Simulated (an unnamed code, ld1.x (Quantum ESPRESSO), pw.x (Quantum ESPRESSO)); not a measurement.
# C (Z = 6): does the TM potential hold in the solid?

carbon (C), norm-conserving Troullier–Martins (Kleinman–Bylander form), made with ld1.x (Quantum ESPRESSO) 7.5 (PBE, scalar-relativistic). Core [He], reference 2s2 2p2. Waves: 2s (bound): rc 1.30 bohr; 2p (bound): rc 3.25 bohr; 3d channel at 0.4 Ry: rc 3.25 bohr. Local part: all-electron potential smoothed inside 3.74 bohr (lloc = -2). Core correction: none.

Atomic tests: cutoffs needed: 30 Ry and 80 Ry (the cutoffs (Ry, on a coarse ladder) from which the occupation-weighted sum of valence levels, in a spherical-Bessel basis at the reference potential, stays within 10 and 1 mRy of its value at 400 Ry); ghost test: no extra level below or beside the all-electron valence levels (s, p, d, f tested) (spherical-Bessel basis up to 400 Ry, 20 bohr box); configuration tests: 1 of 7 tests not solved or not reliable.

Crystal test: diamond C in pw.x 7.5, no spin, 13³ k-points, Fermi–Dirac smearing 0.01 Ry, cutoffs 100/400 Ry. The reference is all-electron LAPW (unnamed code) with the same functional, mesh and smearing; V0 and B0 come from Birch–Murnaghan fits to the pressures at five volumes. Errors are pseudo minus all-electron; Δ is the rms difference of the E(V) curves that follow from these fits, minima aligned, over ±6 % about the mean V0. Mesh and smearing are coarse, so the numbers serve the comparison and aren't converged zero-temperature values; the lattice is a test structure that the element need not adopt.

All-electron: a0 = 3.572 Å (V0 = 5.69 Å³/atom), B0 = 433.5 GPa.

Problem. How far does the potential miss the all-electron equation of state?

Solution. converged, but broken (pressure over 100 GPa off). The pressure does not cross zero within the volumes sampled, so no fit is given. The largest radius (3.74 bohr) exceeds half the bond length (1.46 bohr), so the spheres overlap, which is one possible source of error among others. Atomic configuration tests: 1 of 7 tests not solved or not reliable. A pressure error of this size marks a broken potential; the numbers have no physical meaning.

```csv
V (Å³/atom),P all-electron (GPa),P pseudo (GPa)
5.386,26.82,171.69
5.527,13.67,141.71
5.669,1.97,115.92
5.811,-8.43,93.73
5.952,-17.68,74.62
```

Problem. At the middle volume, how do free energy and pressure move when the wave cutoff is lowered (ecutrho kept at four times it)?

Solution.

```csv
cutoff (Ry),shift of F (meV/atom),shift of P (GPa)
45,+36.6,+0.23
60,+24.2,-1.37
80,+3.8,-0.75
```

The run at the middle volume (84 k-points, 8 iterations) took about 10 s on one core of a shared host (Neoverse-V1, 32 threads, 247 GiB, load 24).
